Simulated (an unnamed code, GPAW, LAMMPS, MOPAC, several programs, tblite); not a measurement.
**GaN (honeycomb monolayer) from semi-empirical methods to plane-wave DFT**

A free-standing honeycomb monolayer of GaN, relaxed with r2SCAN in the unnamed code, was computed with several methods. In-plane lattice: a = 3.181 Å, b = 3.181 Å, γ = 120.0°; thickness between the outer nuclei 0.00 Å. Ga has 3 N at 1.84 Å; N has 3 Ga at 1.84 Å. (Calculated; spin-unpolarised; the phase may be known or hypothetical.)

```
Ga N
1.0
     3.18064    0.00000    0.00000
    -1.59032    2.75452    0.00000
     0.00000    0.00000   24.60000
Ga N
1 1
Direct
  0.33333 0.66667 0.33333
  0.66667 0.33333 0.33333
```
Periodic in the plane only; c spans the vacuum.

Gaps and times are for a single point on this cell. Times are rough, from shared hosts (Arm Neoverse N1), and each method has its own mesh and cell size. PM6 (MOPAC), PM7 (MOPAC), GFN1-xTB (tblite), GFN2-xTB (tblite) treat a cluster of cells at its zone centre, which samples few k points: where these miss a band edge, the gap comes out too large for that reason alone. Gaps from k meshes are read at a limited set of points (mesh, symmetry points, PBE's band edges), so each method's own least gap may be somewhat smaller. Force fields have no electrons; where one was fitted to this phase, its volume and modulus reflect the fit. xTB and the PM methods were fitted mostly to molecules, and can miss a solid's gap by electronvolts. Minimal bases can be far off for gaps. GLLB-SC's gap includes the derivative discontinuity. d marks a direct gap, i an indirect one (no mark: not told apart), a dash a value that wasn't computed or didn't pass its checks.

```tsv
method	kind	gap (eV)	atoms computed	processor time
GaN.sw (LAMMPS)	force field	–	2	–
GaN.tersoff (LAMMPS)	force field	–	2	–
PM6 (MOPAC)	semi-empirical	5.53	18	–
PM7 (MOPAC)	semi-empirical	5.41	18	–
GFN1-xTB (tblite)	tight binding	3.12	18	–
GFN2-xTB (tblite)	tight binding	1.32	18	–
light PBE (260 eV and a coarse mesh)	light plane-wave	2.23 i	2	3.7 s
PBE/single zeta (GPAW)	small basis	2.87 i	2	–
PBE	semilocal	2.32 i	2	15 s
GLLB-SC (GPAW)	model potential	4.25	2	–
r2SCAN	semilocal	2.75 i	2	34 s
```

Against r2SCAN (2.75 eV) and with closed or daggered gaps left aside, the nearest gap at the points sampled is that of PBE/single zeta (GPAW) (+0.12 eV) and the farthest that of PM6 (MOPAC) (+2.78 eV). r2SCAN is only a yardstick of convenience: semilocal gaps usually lie below measured ones, which GLLB-SC and hybrids aim to mend.
